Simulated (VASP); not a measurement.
# BeTe (F-43m) in VASP: a series of runs

The runs below take BeTe through density of states, with PBE.

Everything below comes from runs of VASP 6.6.1. Logs are shortened: lines on timing, memory, paths and dates and some standing lists are left out, and cuts for length are marked.

### 1 The crystal as given

It takes space group F-43m (No. 216, cubic). The conventional cell has a = 5.669 Å, b = 5.669 Å, c = 5.669 Å, α = 90.00°, β = 90.00°, γ = 90.00°. Around Be (site symmetry -43m) lie 4 Te at 2.45 Å. Te (site symmetry -43m) has 4 Be at 2.45 Å as nearest neighbours.

The cell was built by a generator and needn't be a form met in nature.

### 2 Density of states, PBE

The input, POSCAR:

```
BeTe                                    
1.0
    0.0000000000      2.8342600870      2.8342600870
    2.8342600870      0.0000000000      2.8342600870
    2.8342600870      2.8342600870      0.0000000000
  Be              Te            
     1     1
Direct
     0.0000000000000000    0.0000000000000000    0.0000000000000000
     0.2500000000000000    0.2500000000000000    0.2500000000000000
```

The input, INCAR.step1:

```
PREC = Accurate ; ENCUT = 520
EDIFF = 1E-7 ; ISMEAR = 0
SIGMA = 0.03 ; LREAL = False
LASPH = True ; NELM = 100
ALGO = Fast ; ISIF = 2
LWAVE = False ; LCHARG = True
GGA = PE
```

The input, KPOINTS.step1:

```
Automatic mesh
0
Gamma
  7 7 7
```

The input, INCAR.step2:

```
PREC = Accurate ; ENCUT = 520
EDIFF = 1E-7 ; ISMEAR = -5
SIGMA = 0.03 ; LREAL = False
LASPH = True ; NELM = 100
ALGO = Fast ; ISIF = 2
LWAVE = False ; LCHARG = False
GGA = PE ; LORBIT = 10
NEDOS = 2001 ; ICHARG = 11
```

The input, KPOINTS.step2:

```
Automatic mesh
0
Gamma
  11 11 11
```

Potentials or basis: VASP PAW PBE potentials, release 64 (Be, Te).

Launch:

```bash
cat potpaw_PBE.64/Be/POTCAR potpaw_PBE.64/Te/POTCAR > POTCAR
cp INCAR.step1 INCAR
cp KPOINTS.step1 KPOINTS
mpirun -np 1 vasp_std > vasp.out
cp INCAR.step2 INCAR
cp KPOINTS.step2 KPOINTS
mpirun -np 1 vasp_std > vasp.out
```

OUTCAR:

```text
PREC = Accurate
   ENCUT = 520
   EDIFF = 1E-7
   ISMEAR = -5
   LREAL = False
   LASPH = True
   NELM = 100
   ISIF = 2
   GGA = PE
   LORBIT = 10
   ICHARG = 11

 ion  position               nearest neighbor table
   1  0.000  0.000  0.000-   2 2.45   2 2.45   2 2.45   2 2.45
   2  0.250  0.250  0.250-   1 2.45   1 2.45   1 2.45   1 2.45

  LATTYP: Found a face centered cubic cell.
 ALAT       =     5.6685201740

  Lattice vectors:

 A1 = (   0.0000000000,   2.8342600870,   2.8342600870)
 A2 = (   2.8342600870,   0.0000000000,   2.8342600870)
 A3 = (   2.8342600870,   2.8342600870,   0.0000000000)

Analysis of symmetry for initial positions (statically):
=====================================================================
 Subroutine PRICEL returns:
 Original cell was already a primitive cell.

 Routine SETGRP: Setting up the symmetry group for a
 face centered cubic supercell.

 Subroutine GETGRP returns: Found 24 space group operations
 (whereof 24 operations were pure point group operations)
 out of a pool of 48 trial point group operations.

The static configuration has the point symmetry T_d .

Analysis of symmetry for dynamics (positions and initial velocities):
=====================================================================
 Subroutine PRICEL returns:
 Original cell was already a primitive cell.

 Routine SETGRP: Setting up the symmetry group for a
 face centered cubic supercell.

 Subroutine GETGRP returns: Found 24 space group operations
 (whereof 24 operations were pure point group operations)
 out of a pool of 48 trial point group operations.

The dynamic configuration has the point symmetry T_d .

 Subroutine INISYM returns: Found 24 space group operations
 (whereof 24 operations are pure point group operations),
 and found     1 'primitive' translations

----------------------------------------------------------------------------------------

                                     Primitive cell

  volume of cell :      45.5354

  direct lattice vectors                    reciprocal lattice vectors
     0.000000000  2.834260087  2.834260087    -0.176412885  0.176412885  0.176412885
     2.834260087  0.000000000  2.834260087     0.176412885 -0.176412885  0.176412885
[... 91 lines left out ...]
   IBRION =     -1    ionic relax: 0-MD 1-quasi-New 2-CG
   NFREE  =      0    steps in history (QN), initial steepest desc. (CG)
   ISIF   =      2    stress and relaxation
   ISYM   =      2    0-nonsym 1-usesym 2-fastsym
   POTIM  = 0.5000    time-step for ionic-motion
   TEBEG  =    0.0;   TEEND  =   0.0 temperature during run
   PSTRESS=    0.0 pullay stress
   NELECT =       8.0000    total number of electrons
   NUPDOWN=      -1.0000    fix difference up-down
   EMIN   =  10.00;   EMAX   =-10.00  energy-range for DOS
   EFERMI =   0.00;   METHOD = LEGACY
   ISMEAR =    -5;   SIGMA  =   0.03  broadening in eV -4-tet -1-fermi 0-gaus
   EFERMI_NEDOS =   21; number of points for ismear=-14 and -15
   IALGO  =     68    algorithm
   IMIX   =      4    mixing-type and parameters
     AMIX     =   0.40;   BMIX     =  1.00
     AMIX_MAG =   1.60;   BMIX_MAG =  1.00
  volume/ion in A,a.u.               =      22.77       153.64
  Fermi-wavevector in a.u.,A,eV,Ry     =   0.916900  1.732689 11.438485  0.840705
  Thomas-Fermi vector in A             =   2.041807
   LORBIT       =     10    0 simple, 1 ext, 2 COOP (PROOUT), +10 PAW based schemes
   GGA     = PE    functional components
   LHFCALC =     F    Hartree Fock is set to
   AEXX    =    0.0000 exact exchange contribution
   IVDW    =     0    specifies the selected vdW correction
   LEPSILON=     F    determine dielectric tensor
   LRPA    =     F    only Hartree local field effects (RPA)
 non-spin polarized calculation
 RMM-DIIS sequential band-by-band and
 Fermi weights with tetrahedron method with Bloechl corrections
  energy-cutoff  :      520.00
  volume of cell :       45.54
 maximum number of plane-waves:      1245
 NGX is ok and might be reduce to    30

 number of electron       8.0000001 magnetization

 Free energy of the ion-electron system (eV)
  ---------------------------------------------------
  ext. energy  EPLUGINS =         0.00000000
  ---------------------------------------------------
  free energy    TOTEN  =        -7.62467905 eV

  energy without entropy =       -7.62467905  energy(sigma->0) =       -7.62467905

 E-fermi :   4.8921     XC(G=0):  -8.9786

 val. band max:        4.8822056569   @ k =   0.0000   0.0000   0.0000
 cond. band min:       6.9226459646   @ k =   0.4545   0.4545   0.0000
 fundamental gap:      2.0404403077
 Fermi energy:         4.8920773382

 k-point     1 :       0.0000    0.0000    0.0000
  band No.  band energies     occupation
      1      -7.2888      2.00000
      2       4.8822      2.00000
      3       4.8822      2.00000
      4       4.8822      2.00000
      5       8.5065      0.00000
      6       8.5065      0.00000
      7       8.5065      0.00000
      8       8.5624      0.00000
[... 243 lines left out ...]
 k-point    24 :      -0.1818    0.1818    0.0000
  band No.  band energies     occupation
      1      -6.5484      2.00000
      2       1.5110      2.00000
      3       2.7664      2.00000
      4       4.2735      2.00000
      5       8.9051      0.00000
      6       9.4763      0.00000
      7       9.9841      0.00000
      8      11.0942      0.00000

 [... further k-points ...]
[... 5 lines left out ...]
  --------------------------------------------------------------------------------------
  -------------------------------------------------------------------------------------
  Total       -0.0109390     -0.0109390     -0.0109390      0.0000000      0.0000000      0.0000000
  in kB       -0.3848923     -0.3848923     -0.3848923      0.0000000      0.0000000      0.0000000
  external PRESSURE =      -0.3848923 kB  Pullay stress =       0.0000000 kB

 VOLUME and BASIS-vectors are now :
 -----------------------------------------------------------------------------
  energy-cutoff  :      520.00
  volume of cell :       45.54
      direct lattice vectors                 reciprocal lattice vectors
     0.000000000  2.834260087  2.834260087    -0.176412885  0.176412885  0.176412885
     2.834260087  0.000000000  2.834260087     0.176412885 -0.176412885  0.176412885
     2.834260087  2.834260087  0.000000000     0.176412885  0.176412885 -0.176412885

 POSITION                                       TOTAL-FORCE (eV/Angst)
 -----------------------------------------------------------------------------------
      0.00000      0.00000      0.00000        -0.000000     -0.000000     -0.000000
      1.41713      1.41713      1.41713         0.000000      0.000000      0.000000
 -----------------------------------------------------------------------------------
    total drift:                                0.000000      0.000000      0.000000

  FREE ENERGIE OF THE ION-ELECTRON SYSTEM (eV)
  ---------------------------------------------------
  free  energy   TOTEN  =        -7.6246790464 eV

  energy  without entropy=       -7.6246790464  energy(sigma->0) =       -7.62467905

 total charge

# of ion       s       p       d       tot
------------------------------------------
    1        0.371   0.555   0.000   0.925
    2        1.332   2.130   0.032   3.493
--------------------------------------------------
tot          1.703   2.684   0.032   4.418
```

OUTCAR.step1:

```text
PREC = Accurate
   ENCUT = 520
   EDIFF = 1E-7
   ISMEAR = 0
   LREAL = False
[... 438 lines left out ...]
      0.00000      0.00000      0.00000        -0.000000     -0.000000      0.000000
      1.41713      1.41713      1.41713         0.000000      0.000000     -0.000000
 -----------------------------------------------------------------------------------
    total drift:                                0.000000      0.000000      0.000000

  FREE ENERGIE OF THE ION-ELECTRON SYSTEM (eV)
  ---------------------------------------------------
  free  energy   TOTEN  =        -7.6231855580 eV

  energy  without entropy=       -7.6231855580  energy(sigma->0) =       -7.62318556
```

OSZICAR.step1:

```text
N       E                     dE             d eps       ncg     rms          rms(c)
DAV:   1     0.224462229133E+02    0.22446E+02   -0.35103E+03   320   0.810E+02
DAV:   2    -0.700921850350E+01   -0.29455E+02   -0.28553E+02   464   0.101E+02
DAV:   3    -0.773672664926E+01   -0.72751E+00   -0.72751E+00   424   0.219E+01
DAV:   4    -0.774194848084E+01   -0.52218E-02   -0.52218E-02   448   0.202E+00
DAV:   5    -0.774196959840E+01   -0.21118E-04   -0.21118E-04   424   0.102E-01    0.400E+00
RMM:   6    -0.764982078535E+01    0.92149E-01   -0.47829E-02   327   0.149E+00    0.238E+00
RMM:   7    -0.762195459778E+01    0.27866E-01   -0.71239E-02   372   0.180E+00    0.392E-01
RMM:   8    -0.762277047567E+01   -0.81588E-03   -0.96110E-03   337   0.894E-01    0.895E-02
RMM:   9    -0.762316916638E+01   -0.39869E-03   -0.17462E-03   387   0.349E-01    0.554E-02
RMM:  10    -0.762317996200E+01   -0.10796E-04   -0.16486E-04   371   0.124E-01    0.172E-02
RMM:  11    -0.762318551350E+01   -0.55515E-05   -0.54269E-05   404   0.623E-02    0.140E-02
RMM:  12    -0.762318582548E+01   -0.31198E-06   -0.42805E-06   405   0.214E-02    0.482E-03
RMM:  13    -0.762318560151E+01    0.22397E-06   -0.11086E-06   374   0.101E-02    0.201E-03
RMM:  14    -0.762318555803E+01    0.43473E-07   -0.19590E-07   303   0.479E-03
   1 F= -.76231856E+01 E0= -.76231856E+01  d E =-.282220E-20
```

It took 19 s on 1 thread of Intel Xeon Platinum 8259CL at 2.50GHz (Skylake/Cascade Lake), shared host; peak memory 0.17 GiB.

What came out:

```
Valence electrons inside the program's atomic spheres : Be 0.93; Te 3.49
```

Levels at points of the mesh, in eV from the valence-band top:
```csv
k point,band 1,band 2,band 3,band 4,band 5,band 6,band 7,band 8
"(0.00, 0.00, 0.00)",-12.17,0.00,0.00,0.00,3.62,3.62,3.62,3.68
```

States per cell in windows of 1 eV (zero at the valence-band top; states under -8 eV left out):
| from (eV) | total | Te2_p | Be1_p | Be1_s | Te2_d | Te2_s | Be1_d |
| --- | --- | --- | --- | --- | --- | --- | --- |
| -8.0 | 0.00 | 0.00 | 0.00 | 0.00 | 0.00 | 0.00 | 0.00 |
| -7.0 | 0.00 | 0.00 | 0.00 | 0.00 | 0.00 | 0.00 | 0.00 |
| -6.0 | 0.17 | 0.05 | 0.01 | 0.02 | 0.00 | 0.00 | 0.00 |
| -5.0 | 1.35 | 0.38 | 0.04 | 0.20 | 0.01 | 0.03 | 0.00 |
| -4.0 | 0.94 | 0.30 | 0.07 | 0.05 | 0.00 | 0.02 | 0.00 |
| -3.0 | 1.57 | 0.57 | 0.17 | 0.04 | 0.01 | 0.01 | 0.00 |
| -2.0 | 1.51 | 0.62 | 0.18 | 0.02 | 0.01 | 0.01 | 0.00 |
| -1.0 | 0.44 | 0.20 | 0.05 | 0.00 | 0.00 | 0.00 | 0.00 |
| 0.0 | 0.00 | 0.00 | 0.00 | 0.00 | 0.00 | 0.00 | 0.00 |
| 1.0 | 0.00 | 0.00 | 0.00 | 0.00 | 0.00 | 0.00 | 0.00 |
| 2.0 | 0.33 | 0.01 | 0.04 | 0.02 | 0.02 | 0.01 | 0.00 |
| 3.0 | 1.66 | 0.07 | 0.24 | 0.15 | 0.13 | 0.09 | 0.00 |
| 4.0 | 1.81 | 0.17 | 0.29 | 0.12 | 0.16 | 0.05 | 0.00 |
| 5.0 | 1.42 | 0.17 | 0.26 | 0.07 | 0.13 | 0.03 | 0.00 |
| 6.0 | 1.23 | 0.16 | 0.24 | 0.06 | 0.10 | 0.03 | 0.00 |
| 7.0 | 1.23 | 0.18 | 0.27 | 0.05 | 0.10 | 0.01 | 0.00 |

The run has no spin-orbit coupling, so splittings on Te are missing.

### 3 Density of states, PBE

The input, POSCAR:

```
BeTe                                    
1.0
    3.9942592936      0.0000000000      0.0000000000
   -1.9971296518      3.4591300197      0.0000000000
    0.0000000000     -0.0000000000      6.5910203940
  Be              Te            
     2     2
Direct
     0.3333333300000021    0.6666666699999979    0.0005480186767374
     0.6666666699999979    0.3333333300000021    0.5005480186767374
     0.6666666699999979    0.3333333300000021    0.8743194313232662
     0.3333333300000021    0.6666666699999979    0.3743194313232661
```

INCAR.step1 is that of step 2.

The input, KPOINTS.step1:

```
Automatic mesh
0
Gamma
  7 7 4
```

INCAR.step2 is that of step 2.

The input, KPOINTS.step2:

```
Automatic mesh
0
Gamma
  11 11 6
```

Potentials or basis: VASP PAW PBE potentials, release 64 (Be, Te).

Launch:

```bash
cat potpaw_PBE.64/Be/POTCAR potpaw_PBE.64/Te/POTCAR > POTCAR
cp INCAR.step1 INCAR
cp KPOINTS.step1 KPOINTS
mpirun -np 1 vasp_std > vasp.out
cp INCAR.step2 INCAR
cp KPOINTS.step2 KPOINTS
mpirun -np 1 vasp_std > vasp.out
```

Wall time 79 s (1 thread of Intel Xeon Platinum 8259CL at 2.50GHz (Skylake/Cascade Lake), shared host); peak memory 0.23 GiB.

The run converged. Its results:

| Item | Value |
| --- | --- |
| Valence electrons inside the program's atomic spheres | Be 0.93; Te 3.49 |

Levels at points of the mesh, in eV from the valence-band top:
| k point | band 4 | band 5 | band 6 | band 7 | band 8 | band 9 | band 10 | band 11 | band 12 |
| --- | --- | --- | --- | --- | --- | --- | --- | --- | --- |
| (0.00, 0.00, 0.00) | -1.21 | -1.21 | -0.18 | 0.00 | 0.00 | 2.71 | 3.39 | 3.40 | 3.44 |
| (0.00, 0.00, 0.50) | -3.38 | -0.69 | -0.69 | -0.69 | -0.69 | 3.19 | 3.19 | 4.21 | 4.21 |

States per cell in windows of 1 eV (zero at the valence-band top; states under -8 eV left out):
```tsv
from (eV)	total	Te3_p	Te4_p	Be1_p	Be2_p	Be1_s	Be2_s
-8.0	0.00	0.00	0.00	0.00	0.00	0.00	0.00
-7.0	0.00	0.00	0.00	0.00	0.00	0.00	0.00
-6.0	0.73	0.10	0.10	0.01	0.01	0.05	0.05
-5.0	2.47	0.35	0.35	0.04	0.04	0.17	0.17
-4.0	2.07	0.34	0.34	0.08	0.08	0.05	0.05
-3.0	2.82	0.51	0.51	0.15	0.15	0.03	0.03
-2.0	3.25	0.67	0.67	0.19	0.19	0.02	0.02
-1.0	0.67	0.16	0.16	0.03	0.03	0.00	0.00
0.0	0.00	0.00	0.00	0.00	0.00	0.00	0.00
1.0	0.00	0.00	0.00	0.00	0.00	0.00	0.00
2.0	1.20	0.02	0.02	0.07	0.07	0.05	0.05
3.0	2.98	0.07	0.07	0.23	0.23	0.11	0.11
4.0	3.35	0.15	0.15	0.28	0.28	0.11	0.11
5.0	0.51	0.03	0.03	0.04	0.04	0.02	0.02
6.0	0.01	0.00	0.00	0.00	0.00	0.00	0.00
```
